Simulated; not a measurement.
# What a trial cell of LiPt relaxes into

Theory: DFT PBE, scalar-relativistic, plane waves, PAW.

The start is a random cell of LiPt with space group P2_1 (No. 4), drawn with lower limits on the distances.

Input of the last, converged step (default PAW datasets):

```yaml
crystal:
  lattice:
    - [2.4011489302, -1.3825036415, 0.0]
    - [2.4011489302, 1.3825036415, 0.0]
    - [-1.6738912314, 0.0, 4.2171616242]
  atoms:
    - { symbol: Li, position: [0.5, 0.5, 0.5] }
    - { symbol: Pt, position: [0.0, 0.0, 0.0] }
basis:
  ecutwfc: 420
kpoints:
  mp_grid: { grid: [24, 24, 14] }
hamiltonian:
  xc: pbe
scf:
  occupations: { method: gaussian, width: 0.1 }
output:
  forces: true
  stress: true
  eigenvalues: true
  write_density: true
  write_potential: true
  elf: true
  volumetric_format: npy
relax:
  adjacent_minimum: "off"
  f_tol: 0.01
  max_steps: 80
  cell: { stress_tol: 0.05 }
```

Launched as:

```bash
dft run input.yaml --threads 1 --pin off --max-ram 2560MiB --backend cpu --events-out ev --progress --plain --runs-dir out
```

The run took 4.8 min on 1 thread of Arm Neoverse V1, on a shared host, peak memory 1.1 GiB.

The program printed at the end:

```
SCF converged after 9 iterations
Free energy (F): -12728.927876 eV
Harris-Foulkes:  -12728.927876 eV  (|F-HF|=5.46e-12)
Internal energy: -12728.925231 eV  (E = F + TS)
E sigma→0 (E₀):  -12728.926553 eV
Entropy (-TS):   -0.002645 eV (-1.322 meV/atom)
Fermi energy:    13.660908 eV
--- Per-component energies (eV) ---
  E_band       = -350.518765
  E_kinetic    = 661.100155
  E_local      = -2421.584218  (includes V_loc(G=0)·N_el)
  E_nonlocal   = 166.232727
  E_hartree    = 931.620662
  E_xc         = -273.294093
  E_vxc        = -317.636662  (∫ρ·V_xc dr)
  E_paw        = -9475.202103  (= ΣΔE_a)
  E_vpaw       = -301.872310  (= ΣTr[D̂ρ^β])
  E_aug_tail   = 0.000220  (compensation charges beyond the density's cutoff)
  E_ewald      = -2317.798581
  E_smearing   = -0.002645  (= −TS)
  E_closure    = 0.000000  (closes the sum)
  Σ components = -12728.927876   (vs F -12728.927876, Δ=0.00e0)
--- Forces (eV/Å), atoms counted from 1 ---
  atom   1  Li     0.00000000     0.00000000     0.00000000
  atom   2  Pt     0.00000000     0.00000000     0.00000000
  max |Σ_I F_I| component: 1.58e-30 eV/Å
--- Stress (GPa, compression-positive) ---
       -0.017405       0.000000       0.002371
        0.000000       0.024568       0.000000
        0.002371       0.000000       0.018227
  P = ⅓ Tr σ = 0.0085 GPa (0.085 kbar)
--- Relaxed structure (4 steps of the walk, 4 accepted, 1 SCFs on fresh bases) ---
  F+E_penalty+E_count = -12728.92787564 eV   max|allowed force component| = 7.889e-31 eV/Å   (the final SCF, on the basis selected at the relaxed cell)
  cell:  # Å, volume = 27.8886 Å³
    - [2.389455, -1.379190, 0.020259]
    - [2.389455, 1.379190, 0.020259]
    - [-1.630158, 0.000000, 4.217476]
  atoms:
    - { symbol: Li, position: [0.5, 0.5, 0.5] }
    - { symbol: Pt, position: [0.000000, 0.000000, 0.000000] }
```

Absolute energies hang on the potentials; compare differences alone.

The result has space group R-3m (No. 166). Li is coordinated by 6 Pt at 2.65 Å and 6 Li at 2.76 Å; around Pt lie 6 Li at 2.65 Å and 6 Pt at 2.76 Å.

Against the elements it lies at -0.61 eV/atom. Energies over the elements count from the elements' standard structures at the same level, with no empirical corrections.

The k mesh leaves about 4 meV/atom of noise in metals. Spin–orbit coupling is left out.

Symmetry constrained the relaxation, so the result can be a saddle point.